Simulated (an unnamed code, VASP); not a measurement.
## One calculation of Fe, two programs

INCAR

```
PREC = Accurate
ENCUT = 520
EDIFF = 1E-7
ISMEAR = -1
SIGMA = 0.1
LREAL = False
LASPH = True
NELM = 100
ALGO = Normal
ISIF = 2
LWAVE = False
LCHARG = False
GGA = PE
NBANDS = 24
```

KPOINTS

```
Automatic mesh
0
Gamma
  17 17 5
```

The input POSCAR:

```
Fe
1.0
    2.3838398909      0.0000000000      0.0000000000
   -1.1919199455      2.0644659040      0.0000000000
    0.0000000000      0.0000000000      7.6731334463
Fe
4
Direct
    1.0000000000      1.0000000000      0.0000000000
    0.0000000000      0.0000000000      0.5000000000
    0.3333333333      0.6666666667      0.2500000000
    0.6666666667      0.3333333333      0.7500000000
```

Input for the unnamed code:

```yaml
crystal:
  lattice:
    - [2.3838398909, 0.0, 0.0]
    - [-1.1919199455, 2.064465904, 0.0]
    - [0.0, 0.0, 7.6731334463]
  atoms:
    - { symbol: Fe, position: [1.0, 1.0, 0.0] }
    - { symbol: Fe, position: [0.0, 0.0, 0.5] }
    - { symbol: Fe, position: [0.3333333333, 0.6666666667, 0.25] }
    - { symbol: Fe, position: [0.6666666667, 0.3333333333, 0.75] }
hamiltonian:
  xc: pbe
  pseudopotentials:
    kind: paw
    paw:
      Fe: "pseudopotentials/Fe.paw"
basis:
  ecutwfc: 420
  fft_grid_basis: typed
kpoints:
  mp_grid: { grid: [17, 17, 5], shift: [0, 0, 0] }
magnetization:
  spin_polarized: false
scf:
  occupations: { method: fermi_dirac, width: 0.1 }
  lower_state_search: "off"
output:
  stress: true
```

Alike in both runs: task single point; functional PBE; k mesh 17 × 17 × 5; occupations fermi-dirac, width 0.1 eV; no spin polarisation.

|  | VASP | unnamed code |
| --- | --- | --- |
| version | VASP 6.6.1 | unnamed code |
| potentials or method | VASP PAW PBE potentials, release 64 (Fe) | plane waves (420 eV) with PAW, scalar-relativistic |
| plane-wave cutoff (eV) | 520 | 420 |
| valence electrons in the cell | 32 | 64 |

VASP gave:

- pressure (GPa): 27.8
- largest component of the traceless stress (GPa): 0.23

What did the unnamed code give for the same quantities?

Pressure (GPa): 28.8; largest component of the traceless stress (GPa): 0.31.

The two sets of potentials don't hold the same shells in valence.

Caveats: so large a pressure means that the cell lies far from this level's equilibrium, or that cutoff or potentials fall short (VASP); the run has no spin polarisation. Spin polarisation is off, so any magnetic state and its effect on volume and gap are missing.

Time and hardware:

|  | unnamed code | VASP |
| --- | --- | --- |
| wall time | 11 s | not given |
| run on | 1 thread | 1 core |
| processor | Intel Xeon Platinum 8259CL (Skylake/Cascade Lake) | Intel Xeon 6975P-C (Granite Rapids) |
| launch command | `dft run input.yaml --threads 1 --pin off --max-ram 3584MiB --backend cpu --events-out ev --progress --plain --runs-dir out` | `mpirun -np 1 vasp_std > vasp.out` |

Each time is that of a single run on a host shared with other jobs, which can slow it. A time includes anything else that the run computed. The unnamed code was a development build. These times show the scale of the cost.
